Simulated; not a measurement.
**Forms of SbSe5: one energy to predict**

Computed with DFT PBE, scalar-relativistic, plane waves, PAW. All cells share a 420 eV cutoff and Γ-centred k meshes spaced about 0.3 Å⁻¹ or finer (0.25 for metals, 2π included). No spin polarisation.

Temperature and zero-point effects are left out. Rows are sorted by volume; energies count from the lowest form computed. Coordination counts Se atoms around Sb (those within 1.25 times the shortest such distance or 1.15 times the sum of covalent radii; a plus sign parts nearer from farther groups).

```
row   form    source  atoms  coordination  V (Å³/atom)  gap on mesh (eV)  ΔE (meV/atom)
  1  P-3m1  invented      6          Sb 6         28.1                 0              0
  2   Immm  invented      6          Sb 6         28.8                 0            151
  3   R-3m  invented      6        Sb 6+2         29.4                 0              ?
  4   C2/m  invented      6          Sb 8         29.7                 0            138
  5    R3m  invented      6        Sb 3+1         48.0                 0            140
```

The cell of row 3:

```xyz
6
Lattice="3.7454 2.1624 3.6286 -3.7454 2.1624 3.6286 0.0000 -4.3248 3.6286" Properties=species:S:1:pos:R:3 pbc="T T T"
Sb    0.0000    0.0000    5.4429
Se    0.0000    2.1624    3.6286
Se   -1.8727   -1.0812    3.6286
Se    1.8727   -1.0812    3.6286
Se    0.0000    0.0000    2.1340
Se    0.0000    0.0000    8.7518
```

Question: How far above the lowest form does the open row lie?

Answer: 94 meV/atom, which puts it above row 1 and below row 4. Counting Se atoms around Sb, row 3 has Sb 6+2 and the lowest form (row 1) has Sb 6. Row 3 holds Se–Se nets (shortest 2.63 Å); in the lowest form (row 1) the shortest Se–Se distance is 2.69 Å, near bonding range too.

An observed structure of this formula, if there is one, may be missing.

No dispersion correction is applied, so the spacing and binding between layers, chains or molecules are poorly described (P-3m1), and this can change margins and order among such cells. Spin–orbit coupling, which can matter for Sb, is left out. In P-3m1, R-3m, C2/m, R3m, Immm an odd number of electrons in the primitive cell allows no gap without spin; a larger cell or a magnetic state could open one. Cells relaxed within their symmetry can be saddle points. Some types were kept out of the candidates beforehand, so the set may lack a known form.

Time and hardware: 11 of the runs behind this (1 unconverged or failed) lasted 31 s to 15 min of wall time each (median 2.2 min), on 1 to 3 threads of AMD EPYC 7R43 (Zen 3). Among them: PBE cell relaxation (9 runs, 6 atoms), 31 s to 7 min each on one thread; PBE phonon run, 15 min on 3 threads. Launch command of the longest: `dft run input.yaml --threads 3 --pin off --max-ram 7680MiB --backend cpu --events-out ev --progress --plain --runs-dir out`. The times give a sense of scale, and aren't a controlled comparison. The hosts were shared, and the program was a development build.
